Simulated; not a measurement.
Computed with DFT PBE, scalar-relativistic, plane waves, PAW. All cells share a 420 eV cutoff and Γ-centred k meshes spaced at most about 0.3 Å⁻¹ (about 0.25 or finer for metals, 2π included). No spin polarisation.

All energies are static (0 K, no zero-point motion).

Question: Order these relaxed structures of Si3AsF by energy, lowest first, with the energy over the lowest of them.
1.

```xyz
5
Lattice="4.8828 0.0000 0.0000 0.0000 4.8828 0.0000 0.0000 0.0000 4.8828" Properties=species:S:1:pos:R:3 pbc="T T T"
Si    0.0000    2.4414    2.4414
Si    2.4414    0.0000    2.4414
Si    2.4414    2.4414    0.0000
As    2.4414    2.4414    2.4414
F     0.0000    0.0000    0.0000
```

2.

```xyz
5
Lattice="5.2677 0.0000 0.0000 -2.6338 4.5619 0.0000 0.0000 0.0000 4.2446" Properties=species:S:1:pos:R:3 pbc="T T T"
Si    2.6338    0.0000    0.0000
Si   -1.3169    2.2810    0.0000
Si    1.3169    2.2810    0.0000
As    0.0000    0.0000    0.0000
F     0.0000    0.0000    2.1223
```

3.

```xyz
5
Lattice="4.4582 0.0000 0.0000 0.0000 4.4582 0.0000 0.0000 0.0000 4.4582" Properties=species:S:1:pos:R:3 pbc="T T T"
Si    0.0000    2.2291    2.2291
Si    2.2291    0.0000    2.2291
Si    2.2291    2.2291    0.0000
As    0.0000    0.0000    0.0000
F     2.2291    2.2291    2.2291
```

4.

```xyz
5
Lattice="2.5051 1.4463 5.1621 -2.5051 1.4463 5.1621 0.0000 -2.8927 5.1621" Properties=species:S:1:pos:R:3 pbc="T T T"
Si   -1.2319   -0.7113    7.1456
Si    1.2319   -0.7113    7.1456
Si    0.0000    1.4225    7.1456
As    0.0000    0.0000   14.2636
F     0.0000    0.0000    8.8377
```

Answer: 4 (0 meV/atom), 2 (162 meV/atom), 3 (394 meV/atom), 1 (765 meV/atom). Forms: cell 4 R3m; cell 2 P6/mmm; cell 3 antiperovskite type, Pm-3m; cell 1 antiperovskite type, Pm-3m. Counting As or Si atoms around F (for each partner element, those within 1.25 times its shortest distance or 1.15 times the sum of covalent radii, where it is the nearest in units of that sum or under 1.3; the shortest distance is added where it exceeds 1.18 times the sum of covalent radii): cell 4 has F 3 from 2.2 Å; cell 2 has F 2 from 2.1 Å; cell 3 has F 6 from 2.2 Å; cell 1 has F 12 from 3.5 Å. Cell 4 holds Si–Si nets (shortest 2.46 Å) (bonds between like non-metal atoms; other contacts aren't counted). All come from invented guesses. The lowest form computed isn't among them: it has space group R32 (No. 155), 19.3 Å³/atom and lies 67 meV/atom below the best shown. Even the lowest of the cells shown lies +0.13 eV/atom against the elements.

Weakly bound directions are ill-defined at this level, which has no dispersion term (R3m), and this can change margins and order among such cells. Cells relaxed within their symmetry can be saddle points. Some types were kept out of the candidates beforehand, so the set may lack a known form.
